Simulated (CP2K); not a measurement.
Crystal: TiTe.

```
Ti Te
1.0
     3.63109    0.00000    0.00000
     0.00000    3.63109    0.00000
     0.00000    0.00000    3.63109
Ti Te
1 1
Direct
  0.00000 0.00000 0.00000
  0.50000 0.50000 0.50000
```

The cell comes from a database or a generator and needn't be the stable form of this composition.

Base run:

| Property | Result |
| --- | --- |
| Program | CP2K 2026.2 |
| Functional | PBE |
| Potentials or basis | POTENTIAL_UZH Ti GTH-PBE-q12, Te GTH-PBE-q6; ccGRB-D basis |
| Density cutoff | 6123 eV |
| k mesh | 7 × 7 × 7 |
| Occupations | fermi-dirac, width 0.05 eV |
| Spin | no spin polarisation |

Its results: band gap on the k mesh none (metal or under the smearing width); pressure -9.5 GPa.

The run is repeated on the same cell with these changes: potentials or basis from POTENTIAL_UZH Ti GTH-PBE-q12, Te GTH-PBE-q6; ccGRB-D basis to POTENTIAL_UZH Ti GTH-PBE-q12, Te GTH-PBE-q6; TZV2P-MOLOPT-PBE-GTH basis; basis sets from Ti ccGRB-D-q12, Te ccGRB-D-q6 to Ti TZV2P-MOLOPT-PBE-GTH-q12, Te TZV2P-MOLOPT-PBE-GTH-q6. What comes out?

Band gap on the k mesh none (metal or under the smearing width); pressure -10.4 GPa.

Caveats: the basis of atomic orbitals isn't converged, which shifts pressures, moduli and gaps.

Run times: of two timed runs behind this (PBE single point; inputs of 2 atoms), the shorter needed 9.1 s of wall time and the longer 25 s, on one thread of Arm Neoverse V2. Launch command: `OMP_NUM_THREADS=1 cp2k.psmp -i tite_scf.inp -o tite_scf.out`. The hosts were shared with other jobs, which can slow a run.
